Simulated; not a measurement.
# YSe (rocksalt structure)

Level of theory: DFT, PBE, scalar-relativistic, no spin polarisation; plane waves to 420 eV with PAW datasets, 10×10×10 k-mesh, Gaussian smearing of 0.05 eV; PAW files: the program's generated set soft_2.

```
Y Se
1.0
     0.00000    2.88492    2.88492
     2.88492    0.00000    2.88492
     2.88492    2.88492    0.00000
Y Se
1 1
Direct
  0.50000 0.50000 0.50000
  0.00000 0.00000 0.00000
```

The start was a prototype's sites filled with these elements; the Crystallography Open Database holds the compound in this structure.

The run above is the reference. The same cell was run again with other input settings; several of them aren't fit for production, so the rows show the settings' effect and aren't properties of the material.

| keys changed | outcome | ΔE (meV/atom) | P (GPa) | gap on the mesh (eV) | cell moment (μB) | largest force component (eV/Å) | SCF iterations | rough core-seconds | new warnings |
| --- | --- | --- | --- | --- | --- | --- | --- | --- | --- |
| none (reference) | converged | 0.0 | 0.0 | metal | – | 0.000 | – | – | – |
| scf.occupations.width: 0.05 → null; scf.occupations.method: "gaussian" → "tetrahedron" | converged | -2.1 | 0.0 | metal | – | 0.000 | 6 | 3 | band table not solved further; tetrahedron derivatives may miss energy slope |
| hamiltonian.dispersion: "d3bjatm"; accuracy: "high" | converged | – | -2.5 | metal | – | 0.000 | 8 | 4 | – |
| scf.n_extra_bands: 2; basis.ecutwfc: 420 → "700 eV" | converged | -0.4 | 0.0 | metal | – | 0.000 | 6 | 7 | – |
| basis.ecutwfc: 420 → "58.8 Ry"; hamiltonian.hubbard: {"sites": [{"species": "Y", "l": "d", "u_eff": 6.0}], "double_counting": "fll"} | converged | – | 8.1 | metal | – | 0.000 | 8 | 10 | filled band counts differ across k points |
| scf.algorithm: "density_mixing" | converged | 0.0 | 0.0 | metal | – | 0.000 | 6 | 2.6 | – |
| scf.lower_state_search: "off" | converged | 0.0 | 0.0 | metal | – | 0.000 | 6 | 2.7 | – |

These changes also left energy (to 0.1 meV/atom), pressure, gap, moment and forces as in the reference: basis.xc_grid: 3; scf.occupations.method: "gaussian" → "cold"; scf.occupations.width: 0.05 → 0.005 | scf.lower_state_search: "light".

ΔE is the energy with the smearing extrapolated to zero. It is left out where the change alters the Hamiltonian or the spin treatment. The varied runs start from atomic densities (corrected by the program's trained start where that serves), with the default search for lower states unless a row changes it.

Q: What happens with these changes: scf.occupations.width: 0.05 → null; scf.occupations.method: "gaussian" → "tetrahedron_uncorrected"; scf.eigensolver.kind: "davidson"; basis.precision: "f64"?

A: outcome converged, ΔE (meV/atom) 28.2, P (GPa) 0.3, gap on the mesh (eV) metal, largest force component (eV/Å) 0.000, SCF iterations 6, rough core-seconds 3, new warnings band table not solved further.

Changing scf.algorithm only steers the path to self-consistency, so the energy stays within 0.5 meV/atom.

The pair part of a dispersion correction pulls inward (a three-body part mostly pushes out), and in metals and ionic crystals with large ions it often overbinds.

Of the reference: The cell is a metal with an odd number of electrons, and spin polarisation wasn't tried. The relaxed cell is 4 % larger in volume than the cell of this structure in the Crystallography Open Database (23.19 Å³/atom, 1987).

Hardware used for the timed runs behind this: 2 threads of Intel Xeon at 2.7 GHz. The hosts were shared, and the program was a development build.
